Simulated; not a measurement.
**What a trial cell of KMgH3 relaxes into**

Theory: DFT PBE, scalar-relativistic, plane waves, PAW. Cutoff 420 eV, Γ-centred k mesh, Gaussian smearing, no spin polarisation in the final step.

The start puts KMgH3 on the sites of a reported CaTiO3 cell (Cmmm, No. 65), with K in place of Ca, Mg in place of Ti, H in place of O, at a guessed volume.

```
CELL_PARAMETERS angstrom
2.74922 -2.78240 0.00000
2.74922 2.78240 0.00000
0.00000 0.00000 3.91693
ATOMIC_POSITIONS crystal
K 0.50000 0.50000 0.00000
Mg 0.00000 0.00000 0.50000
H 0.00000 0.00000 0.00000
H 0.00000 0.50000 0.50000
H 0.50000 0.00000 0.50000
```

Cell and atoms relax at zero pressure; the relaxation can't lower the symmetry of the start.

Formation energies are uncorrected and refer to the elements' standard structures at the same level (H₂ as a molecule).

(1) What does it relax into?

(2) What are its volume, energy, density and gap?

## Answers

(1) It ends in Pm-3m (No. 221). The result has the cubic perovskite structure. Conventional cell: a = 4.024 Å. K has 12 H at 2.85 Å; Mg is coordinated by 6 H at 2.01 Å; around H lie 2 Mg at 2.01 Å.

```
K Mg H
1.0
     4.02360    0.00000    0.00000
     0.00000    4.02360    0.00000
     0.00000    0.00000    4.02360
K Mg H
1 1 3
Direct
  0.50000 0.50000 0.50000
  0.00000 0.00000 0.00000
  0.00000 0.00000 0.50000
  0.00000 0.50000 0.00000
  0.50000 0.00000 0.00000
```

(2) The volume per atom is 13.03 Å³, the density is 1.69 g/cm³ and the energy over the elements is -0.260 eV/atom. The gap on the 8×8×8 mesh is 2.45 eV.

The final run used a 8×8×8 mesh on its 5-atom cell and 0.02 eV smearing. A structure relaxed within its symmetry needn't be a true minimum.

Cost: 3 runs of about 0.98 core-minutes in all, on Arm Neoverse N1 (shared hosts).